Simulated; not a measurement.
# Ga2SSe bilayer (AB) in a perpendicular field, part 3 of 4

Wanted: the out-of-plane response of the Ga2SSe bilayer (AB). A positive field points along +c.

Plane-wave DFT, r2SCAN-D4, built-in PAW (the session's first sound run).

So far. Step 7 (Atoms held, field 0.25 V/Å): The dipole is 0.180 e·Å, 0.206 e·Å from its value without field, and the gap 1.902 eV.

**8. Atoms held, field -0.25 V/Å**

The input, input.yaml:

```yaml
crystal:
  lattice:
    - [3.6678100195, 0.0, 0.0]
    - [-1.8339050098, 3.1764166532, 0.0]
    - [0.0, 0.0, 30.5811957735]
  atoms:
    - { symbol: Se, position: [0.3333333333, 0.6666666667, 0.2942984985] }
    - { symbol: Ga, position: [0.0, 0.0, 0.3333971736] }
    - { symbol: Ga, position: [0.0, 0.0, 0.4129753303] }
    - { symbol: S, position: [0.3333333333, 0.6666666667, 0.4465588642] }
    - { symbol: Se, position: [0.6666666667, 0.3333333333, 0.5534041921] }
    - { symbol: Ga, position: [0.3333333333, 0.6666666667, 0.5924422382] }
    - { symbol: Ga, position: [0.3333333333, 0.6666666667, 0.6720301576] }
    - { symbol: S, position: [0.6666666667, 0.3333333333, 0.7057015015] }
kpoints:
  mp_grid: { grid: [18, 18, 1] }
  band_path:
    path: [[0, 0, 0], [0.5, 0, 0], [0.33333333, 0.33333333, 0], [0, 0, 0]]
    npoints: 16
hamiltonian:
  xc: r2scan
  dispersion: d4
scf:
  occupations: { method: fermi_dirac, width: 0.02585 }
  convergence: { dr2_threshold: 1.0e-10 }
efield:
  axis: 3
  dipole_correction: true
  ramp_position: 0.9591
  ramp_width: 0.0768
  amplitude: -0.25
output:
  dos: { projected: true, e_range: [-6, 5] }
  bader: true
  write_potential: true
  write_density: true
  volumetric_format: npy
  elf: true
```

Run with:

```console
> dft run input.yaml --threads 4 --pin off --max-ram 12288MiB --backend cpu --events-out ev --progress --plain --runs-dir out
```

Numbers of over 12 decimals in the logs are rounded to 6 here.

The program printed:

```text
[...]
Crystal: 8 atoms, lattice volume = 356.286 Å³
Basis set: ecut = 500 eV, 9111 PW (Γ), exchange–correlation on 108×108×900 points (64 copies of the dense FFT grid, shifted against one another)
Bands: 58, of which v1, the nominal top of the filled ones, is band 48 counted from 1 (47 counted from 0)
Symmetry: 6 space group operations
[...]
--- Bader charges: 8 sites ---
  site symbol  charge [e]  shift [e]
     0     Se     -0.7187     0.0016
     1     Ga      0.7289     0.0015
     2     Ga      0.8901     0.0026
     3      S     -0.9002     0.0026
     4     Se     -0.7180     0.0016
     5     Ga      0.7280     0.0015
     6     Ga      0.8911     0.0026
     7      S     -0.9013     0.0026
  estimated error of the sums over rays = 3.6e-4 e
[key lines of the parts left out:]
SCF converged after 15 iterations
Free energy (F): -27935.632100 eV
Fermi energy:    1.451414 eV
Dipole field:    D = -0.118123 V/Å  (p = -0.232579 e·Å, saw-weighted, corrected)
```

Run time: 58 s. Hardware: 4 threads of AMD EPYC 9R14 (Zen 4), shared host; peak memory 2 GiB.

The dipole is -0.233 e·Å, -0.206 e·Å from its value without field, and the gap 2.148 eV.

**9. Response, atoms held**

This step: plane-wave DFT, r2SCAN-D4, built-in PAW; response to a field along the normal, atoms held.

The dipoles give the slope, and the difference of two potentials shows where the field is screened.

This step gave:

```
equivalent conductor thickness p/(ε₀AE) : 12.79 Å
distance between the outer atoms        : 12.58 Å
```

The dipole of the cell by applied field:

```
applied field (V/Å)  dipole of the cell (e·Å)
             -0.250                    -0.233
             -0.030                   -0.0513
              0.000                   -0.0266
              0.030                  -0.00189
              0.150                    0.0971
              0.250                     0.180
```

Local field over the applied field, running mean. From the potentials at -0.03 and 0.03 V/Å; running mean over 2.5 Å. The local field over applied field by z:

z (Å), local field over applied field and a bar:
```
        5      0.996 ##############################
        6      0.966 #############################
        7      0.798 #######################
        8      0.459 ############
        9      0.149 ##
       10      0.081 
       11      0.117 #
       12      0.111 #
       13      0.112 #
       14      0.246 #####
       15      0.407 ###########
       16      0.339 ########
       17      0.127 ##
       18      0.079 
       19      0.121 #
       20      0.108 #
       21      0.120 #
       22      0.305 #######
       23      0.653 ###################
       24      0.917 ###########################
       25      0.990 ##############################
       26      0.999 ##############################
```

The induced electron density oscillates, so the rows of the table below give means over windows of 1 Å about each position, cut where the curve ends. Its maxima inside the range that stand out by 2 % of the span (Å: e/Å³ per V/Å): 8.0: 0.00356, 11.0: 8.7e-4, 12.5: 0.00145, 16.0: 0.00289, 18.9: 8.4e-4, 20.5: 0.00152. Its minima: 10.2: -0.0015, 11.8: -8.9e-4, 14.5: -0.00282, 18.2: -0.00148, 19.7: -9.0e-4, 22.6: -0.00354.

Electrons, planar mean, per unit field. Table of induced electron density by z; means over each step:

```
z (Å)  induced electron density (e/Å³ per V/Å)
    5                                   1.9e-5
    6                                   1.9e-4
    7                                  0.00131
    8                                  0.00303
    9                                   9.6e-4
   10                                  -8.5e-4
   11                                   3.3e-4
   12                                  -1.5e-4
   13                                   3.1e-4
   14                                 -0.00171
   15                                 -0.00108
   16                                  0.00234
   17                                   8.0e-4
   18                                  -8.7e-4
   19                                   3.2e-4
   20                                  -1.5e-5
   21                                   1.4e-4
   22                                 -0.00208
   23                                 -0.00246
   24                                  -4.8e-4
   25                                  -5.1e-5
   26                                  -5.1e-6
```

The smaller of the gaps on the path and on the k-mesh, counted as 0 under 0.03 eV. Gap against applied field:

```
applied field (V/Å)  gap (eV)
             -0.250      2.15
             -0.030      2.16
              0.000      2.14
              0.030      2.12
              0.150      2.01
              0.250      1.90
```

By hand: between -0.03 and 0.03 V/Å the dipole changes by 0.04942 e·Å, a slope of 0.8237 e·Å²/V. A perfect conductor of thickness t has p = ε₀AEt, so t = 180.95 × 0.8237 / 11.650 = 12.79 Å (e/ε₀ = 180.95 V·Å, A in Å²).

The induced dipole is that of a conductor 12.79 Å thick.

**10. Same geometry, cutoff 420 eV, functional LDA**

This step: plane-wave DFT, LDA, built-in PAW.

The geometry is kept and the functional is LDA; other changes against the main runs: SCF threshold 1.0e-10 → 1.0e-09 eV, cutoff 500 → 420, k-mesh 18×18×1 → 6×6×1 and no dispersion term, which doesn't act on the electrons.

input.yaml: that of step 8 with these lines changed.

```diff
@@ -15,12 +15,8 @@
 kpoints:
-  mp_grid: { grid: [18, 18, 1] }
-  band_path:
-    path: [[0, 0, 0], [0.5, 0, 0], [0.33333333, 0.33333333, 0], [0, 0, 0]]
-    npoints: 16
+  mp_grid: { grid: [6, 6, 1] }
 hamiltonian:
-  xc: r2scan
-  dispersion: d4
+  xc: lda
 scf:
   occupations: { method: fermi_dirac, width: 0.02585 }
-  convergence: { dr2_threshold: 1.0e-10 }
+  convergence: { dr2_threshold: 1.0e-09 }
 efield:
@@ -30,6 +26,4 @@
   ramp_width: 0.0768
-  amplitude: -0.25
+  amplitude: 0.1
 output:
-  dos: { projected: true, e_range: [-6, 5] }
-  bader: true
   write_potential: true
@@ -37,2 +31 @@
   volumetric_format: npy
-  elf: true
```

The program printed:

```text
[...]
Crystal: 8 atoms, lattice volume = 356.286 Å³
Basis set: ecut = 420 eV, 6967 PW (Γ)
Bands: 58, of which v1, the nominal top of the filled ones, is band 48 counted from 1 (47 counted from 0)
Symmetry: 6 space group operations
[...]
k-points: 7 of 36 (time reversal used)
[...]
SCF iter  13: F=-27338.044559 eV  HF=-27338.044559 eV  |F-HF|=3.35e-10  |Δ(HF+E_count)|=  3.57e-10  Δρ=2.26e-7  dr2=4.60e-10  ethr=1.04e-12  p=0.057 e·Å  D=2.87e-2 V/Å  ΔV_dip=-0.88 eV  dr2_dipole=2.04e-10  V_vac-E_F(+/−)=5.98/4.11 eV  ⟨swp⟩=3.0  Hψ=1025  notcnv=0
SCF 1 converged in 13 iterations: F = -27338.044559 eV  dr2 = 4.60e-10
[...]
SCF converged after 13 iterations
Free energy (F): -27338.044559 eV
[...]
Internal energy: -27338.044559 eV  (E = F + TS)
E sigma→0 (E₀):  -27338.044559 eV
Fermi energy:    1.155326 eV
Dipole field:    D = 0.028733 V/Å  (p = 0.056574 e·Å, saw-weighted, corrected)
Work function:   not extracted (applied field tilts the vacuum); planar V_es + V_field profile in the machine report
[...]
--- Band table (eV; the first three rows and the last of 7) ---
  k-point 0: bands = [... 44 lower, -0.3348, -0.0193, -0.0193, 0.3391, 1.9100, 2.4556, 3.0691, 3.4420, ... 6 higher]
  k-point 1: bands = [... 44 lower, -0.7702, -0.4527, -0.1958, 0.3528, 2.9553, 3.3148, 3.4643, 3.7891, ... 6 higher]
  k-point 2: bands = [... 44 lower, -1.4468, -1.1268, -0.6447, -0.2950, 2.2791, 2.6587, 2.7808, 3.0830, ... 6 higher]
  k-point 6: bands = [... 44 lower, -1.6763, -1.6433, -1.3020, -1.2415, 2.4527, 2.7303, 3.4575, 3.7641, ... 6 higher]
```

Run time: 3.5 s. Hardware: 4 threads; peak memory 0.8 GiB.

This step gave:

| Item | Value |
| --- | --- |
| dipole along the normal | 0.05657 e·Å |

The dipole is 0.0566 e·Å.

**11. Same geometry, cutoff 420 eV, functional LDA (run 2)**

The same run in the opposite field.

input.yaml: that of step 10 with these lines changed.

```diff
@@ -26,3 +26,3 @@
   ramp_width: 0.0768
-  amplitude: 0.1
+  amplitude: -0.1
 output:
```

The program printed:

```text
[...]
Crystal: 8 atoms, lattice volume = 356.286 Å³
Basis set: ecut = 420 eV, 6967 PW (Γ)
Bands: 58, of which v1, the nominal top of the filled ones, is band 48 counted from 1 (47 counted from 0)
Symmetry: 6 space group operations
[...]
k-points: 7 of 36 (time reversal used)
[...]
k-point 0: bands = [... 44 lower, -0.1696, -0.1209, -0.1209, 0.2955, 1.9726, 2.3708, 3.2056, 3.3354, ... 6 higher]
  k-point 1: bands = [... 44 lower, -0.6063, -0.5541, -0.1521, 0.2989, 3.0402, 3.2179, 3.5641, 3.6923, ... 6 higher]
  k-point 2: bands = [... 44 lower, -1.2852, -1.2276, -0.5464, -0.3973, 2.3501, 2.6028, 2.8411, 3.0033, ... 6 higher]
  k-point 6: bands = [... 44 lower, -1.5725, -1.5112, -1.4297, -1.3243, 2.5868, 2.6106, 3.5775, 3.6403, ... 6 higher]
[key lines of the parts left out:]
SCF converged after 13 iterations
Free energy (F): -27338.050157 eV
Fermi energy:    1.160262 eV
Dipole field:    D = -0.057164 V/Å  (p = -0.112553 e·Å, saw-weighted, corrected)
```

Elapsed: 3.4 s, on 4 threads; peak memory 0.8 GiB; 12 s of CPU time.

The dipole is -0.113 e·Å.

**12. Response at this level**

This step: plane-wave DFT, LDA, built-in PAW; response to a field along the normal, atoms held.

The two signs of the field give the slope at this level.

This step gave:

| Quantity | Value |
| --- | --- |
| equivalent conductor thickness p/(ε₀AE) | 13.13 Å |

The induced dipole is that of a conductor 13.13 Å thick.

**13. Same geometry, cutoff 420 eV, functional PBE**

This step: plane-wave DFT, PBE, built-in PAW.

The geometry is kept and the functional is PBE; other changes against the main runs: SCF threshold 1.0e-10 → 1.0e-09 eV, cutoff 500 → 420, k-mesh 18×18×1 → 6×6×1 and no dispersion term, which doesn't act on the electrons.

input.yaml: that of step 11 with these lines changed.

```diff
@@ -17,3 +17,3 @@
 hamiltonian:
-  xc: lda
+  xc: pbe
 scf:
@@ -26,3 +26,3 @@
   ramp_width: 0.0768
-  amplitude: -0.1
+  amplitude: 0.1
 output:
```

The program printed:

```text
[...]
Crystal: 8 atoms, lattice volume = 356.286 Å³
Basis set: ecut = 420 eV, 6967 PW (Γ)
Bands: 58, of which v1, the nominal top of the filled ones, is band 48 counted from 1 (47 counted from 0)
Symmetry: 6 space group operations
[...]
k-points: 7 of 36 (time reversal used)
[...]
k-point 0: bands = [... 44 lower, -0.1069, 0.2381, 0.2381, 0.6070, 2.3419, 2.8959, 3.4780, 3.8852, ... 6 higher]
  k-point 1: bands = [... 44 lower, -0.5395, -0.1924, 0.0531, 0.6088, 3.3363, 3.7138, 3.8383, 4.1777, ... 6 higher]
  k-point 2: bands = [... 44 lower, -1.2133, -0.8636, -0.4039, -0.0203, 2.6433, 3.0407, 3.1644, 3.4926, ... 6 higher]
  k-point 6: bands = [... 44 lower, -1.4498, -1.3840, -1.0488, -0.9568, 2.7697, 3.0919, 3.8212, 4.1644, ... 6 higher]
[key lines of the parts left out:]
SCF converged after 15 iterations
Free energy (F): -27879.162563 eV
Fermi energy:    1.496158 eV
Dipole field:    D = 0.026673 V/Å  (p = 0.052518 e·Å, saw-weighted, corrected)
```

Wall time 3.6 s (4 threads); peak memory 0.81 GiB; 13 s of CPU time.

The dipole is 0.0525 e·Å.

**14. Same geometry, cutoff 420 eV, functional PBE (run 2)**

The same run in the opposite field.

input.yaml: that of step 13 with these lines changed.

```diff
@@ -26,3 +26,3 @@
   ramp_width: 0.0768
-  amplitude: 0.1
+  amplitude: -0.1
 output:
```

The program printed:

```text
[...]
Crystal: 8 atoms, lattice volume = 356.286 Å³
Basis set: ecut = 420 eV, 6967 PW (Γ)
Bands: 58, of which v1, the nominal top of the filled ones, is band 48 counted from 1 (47 counted from 0)
Symmetry: 6 space group operations
[...]
k-points: 7 of 36 (time reversal used)
[...]
k-point 0: bands = [... 44 lower, 0.0682, 0.1314, 0.1314, 0.5558, 2.4181, 2.7954, 3.6264, 3.7701, ... 6 higher]
  k-point 1: bands = [... 44 lower, -0.3654, -0.2992, 0.1092, 0.5433, 3.4363, 3.6193, 3.9339, 4.0694, ... 6 higher]
  k-point 2: bands = [... 44 lower, -1.0411, -0.9702, -0.2913, -0.1357, 2.7298, 2.9810, 3.2315, 3.3968, ... 6 higher]
  k-point 6: bands = [... 44 lower, -1.3235, -1.2439, -1.1823, -1.0610, 2.9122, 2.9644, 3.9506, 4.0351, ... 6 higher]
[key lines of the parts left out:]
SCF converged after 14 iterations
Free energy (F): -27879.168843 eV
Fermi energy:    1.503041 eV
Dipole field:    D = -0.058529 V/Å  (p = -0.115241 e·Å, saw-weighted, corrected)
```

Wall time 3.5 s (4 threads); peak memory 0.81 GiB.

The dipole is -0.115 e·Å.

**15. Response at this level**

This step: plane-wave DFT, PBE, built-in PAW; response to a field along the normal, atoms held.

The induced dipole is that of a conductor 13.03 Å thick.

**16. Same geometry, cutoff 500 eV, functional r2SCAN**

This step: plane-wave DFT, r2SCAN, built-in PAW.

The geometry is kept and the functional is r2SCAN; other changes against the main runs: SCF threshold 1.0e-10 → 1.0e-09 eV, k-mesh 18×18×1 → 6×6×1 and no dispersion term, which doesn't act on the electrons.

input.yaml: that of step 14 with these lines changed.

```diff
@@ -17,3 +17,3 @@
 hamiltonian:
-  xc: pbe
+  xc: r2scan
 scf:
@@ -26,3 +26,3 @@
   ramp_width: 0.0768
-  amplitude: -0.1
+  amplitude: 0.1
 output:
```

The program printed:

```text
[...]
Crystal: 8 atoms, lattice volume = 356.286 Å³
Basis set: ecut = 500 eV, 9111 PW (Γ), exchange–correlation on 108×108×900 points (64 copies of the dense FFT grid, shifted against one another)
Bands: 58, of which v1, the nominal top of the filled ones, is band 48 counted from 1 (47 counted from 0)
Symmetry: 6 space group operations
[...]
k-point 0: bands = [... 44 lower, -0.3964, -0.0703, -0.0703, 0.3711, 2.5917, 3.1117, 3.7761, 4.1554, ... 6 higher]
  k-point 1: bands = [... 44 lower, -0.8402, -0.5122, -0.2068, 0.3426, 3.5347, 3.8843, 3.9958, 4.3017, ... 6 higher]
  k-point 2: bands = [... 44 lower, -1.5361, -1.2057, -0.6832, -0.3192, 2.7203, 3.1313, 3.2939, 3.6262, ... 6 higher]
  k-point 6: bands = [... 44 lower, -1.7780, -1.7089, -1.3972, -1.3005, 2.7754, 3.0748, 3.9714, 4.3020, ... 6 higher]
[key lines of the parts left out:]
SCF converged after 14 iterations
Free energy (F): -27934.680269 eV
Fermi energy:    1.416614 eV
Dipole field:    D = 0.028325 V/Å  (p = 0.055770 e·Å, saw-weighted, corrected)
```

Elapsed: 8.3 s, on 4 threads; peak memory 1.4 GiB; 31 s of CPU time.

The dipole is 0.0558 e·Å.

**17. Same geometry, cutoff 500 eV, functional r2SCAN (run 2)**

The same run in the opposite field.

input.yaml: that of step 16 with these lines changed.

```diff
@@ -26,3 +26,3 @@
   ramp_width: 0.0768
-  amplitude: 0.1
+  amplitude: -0.1
 output:
```

The program printed:

```text
[...]
Crystal: 8 atoms, lattice volume = 356.286 Å³
Basis set: ecut = 500 eV, 9111 PW (Γ), exchange–correlation on 108×108×900 points (64 copies of the dense FFT grid, shifted against one another)
Bands: 58, of which v1, the nominal top of the filled ones, is band 48 counted from 1 (47 counted from 0)
Symmetry: 6 space group operations
[...]
k-point 0: bands = [... 44 lower, -0.2053, -0.1841, -0.1841, 0.3231, 2.6666, 3.0032, 3.9301, 4.0394, ... 6 higher]
  k-point 1: bands = [... 44 lower, -0.6510, -0.6254, -0.1555, 0.2811, 3.6295, 3.7954, 4.0766, 4.1999, ... 6 higher]
  k-point 2: bands = [... 44 lower, -1.3505, -1.3174, -0.5734, -0.4325, 2.8035, 3.0444, 3.3834, 3.5345, ... 6 higher]
  k-point 6: bands = [... 44 lower, -1.6476, -1.5575, -1.5400, -1.4067, 2.9289, 2.9329, 4.1130, 4.1613, ... 6 higher]
[key lines of the parts left out:]
SCF converged after 11 iterations
Free energy (F): -27934.685612 eV
Fermi energy:    1.426989 eV
Dipole field:    D = -0.055435 V/Å  (p = -0.109149 e·Å, saw-weighted, corrected)
```

The job ended after 6.3 s (4 threads; peak memory 1.4 GiB; 24 s of CPU time).

The dipole is -0.109 e·Å.

**18. Response at this level**

This step: plane-wave DFT, r2SCAN, built-in PAW; response to a field along the normal, atoms held.

The induced dipole is that of a conductor 12.81 Å thick.

**19. Same geometry, cutoff 420 eV, functional HSE06**

This step: plane-wave DFT, HSE06, built-in PAW.

The geometry is kept and the functional is HSE06; other changes against the main runs: SCF threshold 1.0e-10 → 1.0e-09 eV, cutoff 500 → 420, k-mesh 18×18×1 → 6×6×1 and no dispersion term, which doesn't act on the electrons.

input.yaml: that of step 17 with these lines changed.

```diff
@@ -17,3 +17,3 @@
 hamiltonian:
-  xc: r2scan
+  xc: hse06
 scf:
@@ -26,3 +26,3 @@
   ramp_width: 0.0768
-  amplitude: -0.1
+  amplitude: 0.1
 output:
```

The program printed:

```text
[...]
Crystal: 8 atoms, lattice volume = 356.286 Å³
Basis set: ecut = 420 eV, 6967 PW (Γ)
Bands: 58, of which v1, the nominal top of the filled ones, is band 48 counted from 1 (47 counted from 0)
Symmetry: 6 space group operations
[...]
k-points: 7 of 36 (time reversal used)
[...]
k-point 1: bands = [... 44 lower, -1.1406, -0.8032, -0.5035, 0.0686, 3.7981, 4.1258, 4.2557, 4.5578]
  k-point 2: bands = [... 44 lower, -1.8766, -1.5366, -0.9802, -0.6025, 2.8776, 3.3064, 3.5567, 3.9008]
  k-point 6: bands = [... 44 lower, -2.1782, -2.0161, -1.7999, -1.6042, 2.9204, 3.2387, 4.3165, 4.6452]
  guard bands above this table: 6 of the run's 58 bands. The solve was not asked for them (output.publish_guard_bands: true or output.eigenvalues: true publishes all)
[key lines of the parts left out:]
Free energy (F): -27885.494845 eV
Fermi energy:    1.356947 eV
Dipole field:    D = 0.027886 V/Å  (p = 0.054906 e·Å, saw-weighted, corrected)
```

Wall time 54 s (4 threads); peak memory 5.7 GiB; 3.4 min of CPU time.

The dipole is 0.0549 e·Å.

**20. Same geometry, cutoff 420 eV, functional HSE06 (run 2)**

The same run in the opposite field.

input.yaml: that of step 19 with these lines changed.

```diff
@@ -26,3 +26,3 @@
   ramp_width: 0.0768
-  amplitude: 0.1
+  amplitude: -0.1
 output:
```

The program printed:

```text
[...]
Crystal: 8 atoms, lattice volume = 356.286 Å³
Basis set: ecut = 420 eV, 6967 PW (Γ)
Bands: 58, of which v1, the nominal top of the filled ones, is band 48 counted from 1 (47 counted from 0)
Symmetry: 6 space group operations
[...]
k-points: 7 of 36 (time reversal used)
[...]
--- Band table (eV; the first three rows and the last of 7) ---
  k-point 0: bands = [... 44 lower, -0.4750, -0.4547, -0.4547, 0.0495, 2.8447, 3.1994, 4.0794, 4.1951]
  k-point 1: bands = [... 44 lower, -0.9435, -0.9187, -0.4493, 0.0064, 3.8922, 4.0651, 4.3140, 4.4547]
  k-point 2: bands = [... 44 lower, -1.6832, -1.6506, -0.8659, -0.7174, 2.9656, 3.2167, 3.6561, 3.8000]
  k-point 6: bands = [... 44 lower, -2.0214, -1.9416, -1.8592, -1.7320, 3.0800, 3.0906, 4.4654, 4.5086]
[...]
[key lines of the parts left out:]
Free energy (F): -27885.500260 eV
Fermi energy:    1.370479 eV
Dipole field:    D = -0.055375 V/Å  (p = -0.109031 e·Å, saw-weighted, corrected)
```

It took 54 s on 4 threads; peak memory 5.7 GiB.

The dipole is -0.109 e·Å.

[end of part 3 of 4]

[Logs are printed without paths, hosts, clocks, repeated set-up lines and the standing remarks that a program may print on its own settings, such as how far it seeks lower states.]

[Hosts, paths, dates, database ids (printed as entryN), source tags and the programs' standing remarks are cut or masked in the printed files.]

[Maps of the electrostatic potential energy from the program leave out the sawtooth potential of an applied field or a dipole correction, so their vacuum need not be flat; planar profiles and work functions include it.]
